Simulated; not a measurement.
This SrZrO2 structure is the end of a relaxation. The cell was found from a structure generator's guess, not taken from experiment.

All numbers below come from DFT PBE, scalar-relativistic, plane waves, PAW. Cutoff 420 eV, Γ-centred mesh, Gaussian smearing, no spin polarisation.

```xyz
4
Lattice="3.7673 0.0000 0.0000 -1.8836 3.2626 0.0000 0.0000 0.0000 6.5733" Properties=species:S:1:pos:R:3 pbc="T T T"
Sr    0.0000    0.0000    1.2872
Zr    0.0000    0.0000    4.9688
O     0.0000    2.1750    5.5620
O     1.8836    1.0875    5.5620
```

Energies over the elements count from the elements' standard structures at the same level (O₂ as a molecule), with no fitted energy shifts.

(1) Find its symmetry and describe it.

(2) What is its formation energy per atom?

(3) Is it a metal?

Answers

(1) P6mm (No. 183). Conventional cell: a = 3.767 Å, c = 6.573 Å. Around Sr lie 1 Zr at 2.89 Å, 6 O at 3.16 Å, 1 Zr at 3.68 Å and 6 Sr at 3.77 Å; Zr has 6 O at 2.25 Å, 1 Sr at 2.89 Å and 1 Sr at 3.68 Å; O is surrounded by 3 O at 2.18 Å, 3 Zr at 2.25 Å and 3 Sr at 3.16 Å.

(2) −1.36 eV/atom.

(3) Yes, bands cross the Fermi level on the 12×12×8 mesh.

The last run used a 12×12×8 mesh (in the run's order of axes) for its 4-atom cell and Gaussian smearing of 0.10 eV. A structure relaxed within its symmetry needn't be a true minimum. Another cell of SrZrO2 relaxed alike, in P4/mmm, lies 1.29 eV/atom lower, so this cell isn't the stable form at this level.

Wall-clock times with 4 atoms in the input, where recorded: PBE single point (2 runs), 3.8 to 18 s each; PBE cell relaxation (3 runs), 83 s to 2.4 min each. They ran on one thread of Arm Neoverse V1. Launch command: `dft run input.yaml --threads 1 --pin off --max-ram 2560MiB --backend cpu --events-out ev --progress --plain --runs-dir out`. This isn't a like-for-like benchmark. The hosts were shared with other jobs. The program was a development build.
